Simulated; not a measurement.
## Gap and volume across the zincblende alloy of InAs and AlAs

Calculated with an electronic-structure code (density functional theory, PAW, plane waves); no spin–orbit coupling unless a column names it. Quasirandom supercells of 128 atoms; x is the share of AlAs. The table shows one arrangement for each x. Volume and atoms (shape held) relaxed with PBEsol at the single k point (½, ½, ½); gaps are single points at Γ of the supercell, onto which other points of the small cell's zone fold.

The gaps don't lie on a smooth curve: single arrangements scatter, and the lowest gap can change character along the series.

A dash: not run, or no gap in that cell.

```
    x  volume per atom (Å³)  HSE06 gap (eV)
0.062                 27.80            0.60
0.188                 27.07            0.86
0.375                 26.02            1.26
0.625                 24.67            1.86
0.812                 23.74            2.03
0.938                 23.13               –
```

Problem. Cells of this size of pure InAs and AlAs have HSE06 gaps of 0.47 and 2.10 eV. What bowing b fits E(x) = (1 − x)E₀ + xE₁ − b·x(1 − x) to the rows shown?

Solution. With Δ the straight line less the computed gap and w = x(1 − x):

| x | line (eV) | Δ (eV) | w |
| --- | --- | --- | --- |
| 0.062 | 0.57 | -0.03 | 0.058 |
| 0.188 | 0.78 | -0.08 | 0.153 |
| 0.375 | 1.08 | -0.18 | 0.234 |
| 0.625 | 1.49 | -0.37 | 0.234 |
| 0.812 | 1.79 | -0.24 | 0.153 |

Least squares gives b = ΣwΔ/Σw² = -0.179/0.160 = -1.12 eV, with a residual of 0.08 eV (rms). One constant b describes the series badly: the bowing depends on x, the lowest gap changes character along the series, or single arrangements scatter.

The negative b shouldn't be read as the alloy's intrinsic bowing: the direct gap of (In,Al)As is known to bow downward, whereas every computed gap here lies above the line. The likely cause is the choice of endpoints. InAs has its conduction minimum at Γ, but AlAs has its minimum near X, which folding makes look direct. The line therefore joins two different branches and ends well below the direct gap of AlAs.

On the In-rich side the gap probably follows the Γ state, an antibonding state with strong cation s character. It rises steeply as Al, with its higher-lying valence s level, replaces In and the bonds shorten. The much smaller rise from 1.86 to 2.03 eV suggests that an X-derived state, less sensitive to composition, has become lowest by the last computed gap. A crossing of this kind would also explain why the deviation is so lopsided about the middle of the series. Γ bowing would have to be fitted to Γ-like states alone, with the direct gap of AlAs as the endpoint.

Time and hardware: 16 of the runs behind this (inputs of 128 atoms) needed 7.7 s to 23 min of wall time each (median 19 s), on one NVIDIA GB200 or GB300 GPU, with 8 threads of Arm Neoverse V2. Launch command of the longest: `dft run in.yaml --threads 8 --pin off --max-ram 118750MiB --runs-dir r --events-out ev --progress --plain --backend cuda --devices 0, --max-vram 170GiB`. The hosts were shared with other jobs. The program was a development build.
